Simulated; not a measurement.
## NbN: frozen-core PAW against all-electron methods

```
CELL_PARAMETERS angstrom
0.00000 2.38215 2.38215
2.38215 0.00000 2.38215
2.38215 2.38215 0.00000
ATOMIC_POSITIONS crystal
Nb 0.00000 0.00000 0.00000
N 0.25000 0.25000 0.25000
```

Atom numbers follow the list: Nb1, N2.

The cell was built from the zincblende type and relaxed in the same program, and has space group F-43m; it needn't be a known or the stable phase.

Levels of theory: DFT, PBE, PAW with the program's default frozen-core files, scalar-relativistic; DFT, PBE, all-electron PAW with datasets made for the crystal, scalar-relativistic; DFT, PBE, all-electron LAPW, scalar-relativistic.

For PAW: a Γ-centred 15×15×15 k mesh, Fermi–Dirac smearing of 0.05 eV, cutoff 420 eV, no spin polarisation. The crystal-made all-electron datasets (AE datasets) take a cutoff of 380 eV at this cell. LAPW targets a basis error of 1 meV/atom. The runs share mesh, smearing and spin set-up. Plane-wave (PAW) pressures include the program's estimate of the Pulay term.

Stress and pressure are positive in compression.

Levels count from the Fermi level.

| quantity | PAW | AE datasets | LAPW |
| --- | --- | --- | --- |
| pressure (GPa) | 0.03 | 0.02 | 0.02 |
| highest filled level at U (eV) | -2.186 | -2.186 | -2.186 |
| lowest empty level at U (eV) | 0.724 | 0.726 | 0.726 |
| highest filled level at X (eV) | -1.925 | -1.925 | -1.925 |
| lowest empty level at X (eV) | 1.380 | 1.379 | 1.379 |
| highest filled level at L (eV) | -5.806 | -5.805 | -5.805 |
| lowest empty level at L (eV) | 0.462 | 0.464 | 0.465 |

PAW's pressure differs from the LAPW value by about 0.01 GPa or less. Datasets made for the crystal and LAPW share parts of one code, so their agreement isn't an independent check.

Run times: 3 timed runs behind this (inputs of 2 atoms) took 19 to 35 s of wall time each, on one thread (processor not recorded). Launch command: `dft run input.yaml --threads 1 --pin off --max-ram 2048MiB --backend cpu --events-out ev --progress --plain --runs-dir out`. The program was a development build.
